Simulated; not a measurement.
A trial structure of SiS2 was built thus: 4-connected net, bridging atoms on its edges (Im-3m, No. 229). The dimensions are guesses.

```
Si S
1.0
    -5.29969    5.29969    5.29969
     5.29969   -5.29969    5.29969
     5.29969    5.29969   -5.29969
Si S
6 12
Cartesian
  2.6498 0.0000 5.2997
  0.0000 5.2997 2.6498
  0.0000 2.6498 5.2997
  2.6498 5.2997 0.0000
  5.2997 0.0000 2.6498
  5.2997 2.6498 0.0000
  -1.3249 5.2997 1.3249
  1.3249 1.3249 5.2997
  3.9748 0.0000 3.9748
  1.3249 -1.3249 5.2997
  0.0000 3.9748 3.9748
  1.3249 5.2997 1.3249
  5.2997 1.3249 -1.3249
  -1.3249 1.3249 5.2997
  5.2997 -1.3249 1.3249
  1.3249 5.2997 -1.3249
  3.9748 3.9748 0.0000
  5.2997 1.3249 1.3249
```

Computed with DFT PBE, scalar-relativistic, plane waves, PAW. Cutoff 420 eV, Gaussian smearing, Γ-centred meshes. Cell and atoms relax first on a coarse mesh and then on a converged one. In between, the cell is made exact in the group found at 0.06 Å. The steps can't lower the symmetry of their start. No spin polarisation.

A guess keeps its type if space group and coordination stay and the shape of the cell changes little (axis ratios within about 15 %, angles within 6°); the volume may change.

Task: Does this structure survive the relaxation?

Result: It keeps its type. The symmetry stays Im-3m (No. 229). The volume per atom grows by 23.9 %, from 33.1 to 41.0 Å³. The shortest distance goes from 1.87 Å (Si–S) to 2.15 Å (Si–S). Counting neighbours within 15 % of an atom's shortest distance, the start has S 2, Si 4 and the end S 2, Si 4.

The last run used a 4×4×4 mesh for its 18-atom cell and Gaussian smearing of 0.02 eV. A structure relaxed within its symmetry needn't be a true minimum. Another cell of SiS2 relaxed alike, in P2_1, lies 269 meV/atom lower, so this cell isn't the stable form at this level.

Wall times, where recorded: PBE single point (18 atoms), 7 s; PBE cell relaxation (3 runs, 12 to 18 atoms), 78 s to 4 min each. They ran on one thread of Arm Neoverse V1 or Arm Neoverse V2. Launch command: `dft run input.yaml --threads 1 --pin off --max-ram 2560MiB --backend cpu --events-out ev --progress --plain --runs-dir out`. The times give a sense of scale, and aren't a controlled comparison. The hosts were shared, and the program was a development build.
